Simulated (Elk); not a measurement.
# Mg: other settings in Elk

Aim: repeat a run on Mg with other settings (lmaxapw 6, autolinengy True, nxoapwlo 1) and see what moves. Methods of the runs shown: Elk.

Method: DFT, PBEsol, all-electron APW+lo, Dirac cores, scalar-relativistic bands, in Elk 11.2.3 with local patches.

**1. The structure to begin with**

Symmetry: P-3m1, No. 164, trigonal system. The conventional cell has a = 3.180 Å, b = 3.180 Å, c = 25.862 Å, α = 90.00°, β = 90.00°, γ = 120.00°. Around Mg (site symmetry 3m) lie 9 Mg at 3.18 to 3.19 Å. Around Mg (site symmetry 3m) lie 12 Mg at 3.15 to 3.19 Å. Mg (site symmetry 3m) is surrounded by 12 Mg at 3.15 to 3.18 Å.

Coordinates:

```
Mg
1.0
     3.17983    0.00000    0.00000
    -1.58991    2.75381    0.00000
     0.00000    0.00000   25.86210
Mg
6
Direct
  0.83333 0.16667 0.25090
  0.16667 0.83333 0.35173
  0.83333 0.16667 0.45058
  0.16667 0.83333 0.54942
  0.83333 0.16667 0.64827
  0.16667 0.83333 0.74910
```

Elk's input and logs are in atomic units (hartree, bohr).

Atoms are numbered in the order of the input: Mg1, Mg2, Mg3, Mg4, Mg5, Mg6.

**2. Reference**

elk.in

```
tasks
  0
  41
  31
  115

xctype
  22

rgkmax
  7.0

gmaxvr
  12.0

lmaxapw
  8

lmaxo
  6

lmaxi
  3

nrmtscf
  1.5

nempty
  6

epspot
  1e-06

epsengy
  1e-05

maxscl
  120

lradstp
  4

swidth
  0.00184

tshift
  .false.

sppath
  './'

avec
  6.00900055115 0.00000000000 0.00000000000
  -3.00450027558 5.20394712866 0.00000000000
  0.00000000000 0.00000000000 48.87228600768

atoms
  1
  'Mg.in'
  6
  0.833333333333 0.166666666667 0.250897669089   0.000 0.000 0.000
  0.166666666667 0.833333333333 0.351729187845   0.000 0.000 0.000
  0.833333333333 0.166666666667 0.450580043025   0.000 0.000 0.000
  0.166666666667 0.833333333333 0.549419959844   0.000 0.000 0.000
  0.833333333333 0.166666666667 0.648270810463   0.000 0.000 0.000
  0.166666666667 0.833333333333 0.749102329734   0.000 0.000 0.000

ngridk
  10 10 1

plot1d
  2 120
  0.1300000000 0.2900000000 0.0000000000
  0.1300000000 0.2900000000 1.0000000000
```

Mg.in

```
 'Mg'                                       : spsymb
 'magnesium'                                : spname
  -12.0000                                  : spzn
   44305.30466                              : spmass
  0.577350E-06    2.2000    43.7580    400    : rminsp, rmt, rmaxsp, nrmt
   5                                        : nstsp
   1   0   1   2.00000  T                   : nsp, lsp, ksp, occsp, spcore
   2   0   1   2.00000  F
   2   1   1   2.00000  F
   2   1   2   4.00000  F
   3   0   1   2.00000  F
   1                                        : apword
    0.1500   0  F                           : apwe0, apwdm, apwve
   0                                        : nlx
  5    : nlorb
   0   2                                    : lorbl, lorbord
    0.1500   0  F                           : lorbe0, lorbdm, lorbve
    0.1500   1  F
   1   2                                    : lorbl, lorbord
    0.1500   0  F                           : lorbe0, lorbdm, lorbve
    0.1500   1  F
   0   2                                    : lorbl, lorbord
    0.1500   0  F                           : lorbe0, lorbdm, lorbve
   -2.9139   0  T
   1   2                                    : lorbl, lorbord
    0.1500   0  F                           : lorbe0, lorbdm, lorbve
   -1.7134   0  T
   2   2
    0.3000   0  F
    0.3000   1  F
```

Run with:

```console
$ OMP_NUM_THREADS=2 elk
```

**3. With lmaxapw 6, autolinengy True, nxoapwlo 1**

elk.in: that of step 2 with these lines changed.

```diff
@@ -2,5 +2,2 @@
   0
-  41
-  31
-  115
 
@@ -16,3 +13,3 @@
 lmaxapw
-  8
+  6
 
@@ -45,4 +42,10 @@
 
+nxoapwlo
+  1
+
 tshift
   .false.
+
+autolinengy
+  .true.
 
@@ -69,6 +72 @@
   10 10 1
-
-plot1d
-  2 120
-  0.1300000000 0.2900000000 0.0000000000
-  0.1300000000 0.2900000000 1.0000000000
```

Mg.in is that of step 2.

(Steps that only read results are left out.)

Before running it: what results should come out? Wanted: change of total energy; largest change of a sphere charge; gap.

**Answer**, as computed:

| quantity | value |
| --- | --- |
| change of total energy | +7.5 meV/atom |
| largest change of a sphere charge | under 0.001 e |
| gap | none → none |

The total energy moves by +7.5 meV/atom. Sphere charges move by at most 0.001 e. More than one setting changed, so the shift can have more than one cause.

Cost: of two timed runs behind this (inputs of 6 atoms), the shorter needed 68 s of wall time and the longer 72 s, on 2 threads of Arm Neoverse V2. The hosts were shared with other jobs.
